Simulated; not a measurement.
Computed properties of AlIn2N3 (ordering on zincblende)

All numbers come from a PAW code. Non-magnetic throughout. Whether this structure exists isn't addressed.

Structure: AlIn2N3 as one 6-atom ordering (P3m1) on the zincblende lattice, at its r2SCAN minimum. Al is surrounded by 4 N at 1.86–2.02 Å; In is surrounded by 4 N at 2.12–2.19 Å; In is surrounded by 4 N at 2.12–2.14 Å; N is surrounded by 3 Al at 2.02 Å and 1 In at 2.19 Å; N is surrounded by 4 In at 2.12–2.14 Å; N is surrounded by 1 Al at 1.86 Å and 3 In at 2.12 Å.

Space group P3m1 (No. 156). a = 3.379 Å, b = 3.379 Å, c = 8.384 Å, α = 90.00°, β = 90.00°, γ = 120.00°
```csv
atom,site,symmetry,x,y,z
Al,1a,3m.,0.0000,0.0000,0.0036
In,1c,3m.,0.6667,0.3333,0.6786
In,1b,3m.,0.3333,0.6667,0.3238
N,1c,3m.,0.6667,0.3333,0.9394
N,1b,3m.,0.3333,0.6667,0.5792
N,1a,3m.,0.0000,0.0000,0.2253
```

Relaxed lattice by functional, symmetry kept:
```
functional   k mesh  a (Å)  c (Å)  volume (Å³/atom)
       PBE  12×12×4  3.411  8.451             14.19
    r2SCAN  12×12×4  3.379  8.384             13.82
```

Band edges at fixed r2SCAN geometry:
```csv
level,k mesh,gap (eV),kind,edges,least direct gap (eV),rough cost
PBE,12×12×4,0.36,direct,Γ,0.36,23 core-seconds
PBE+SOC,12×12×4,0.35,direct,Γ,0.35,2.3 core-minutes
r2SCAN,12×12×4,0.68,direct,Γ,0.68,50 core-seconds
HSE06,6×6×2,1.36,direct,Γ,1.36,3 core-minutes
PBE0,6×6×2,2.02,direct,Γ,2.02,2.9 core-minutes
```
PBE, PBE+SOC: smearing of 0.02 eV; the others have fixed occupations.
Wave cutoffs: 420 eV, 500 eV (r2SCAN).
Costs come from shared machines and give only the order; PBE's includes the band path. The runs had 4 threads of Arm Neoverse V1, on a shared host.

HSE06 gives a direct gap of 1.36 eV at Γ. Spin-orbit coupling changes the PBE gap by 0.00 eV, to 0.35 eV.

r2SCAN covers 32 % of the step from PBE to HSE06, while HSE06 needs about 4 times r2SCAN's rough cost (on a coarser mesh). Spin-orbit coupling moves the least or the direct gap by up to 0.01 eV, so it can be left out where a tenth of an eV counts. All these functionals give a gap of the same kind, direct.

Only the levels marked +SOC include spin-orbit coupling.

The meshes of the hybrids are coarse, so their gaps aren't converged to the digits shown.
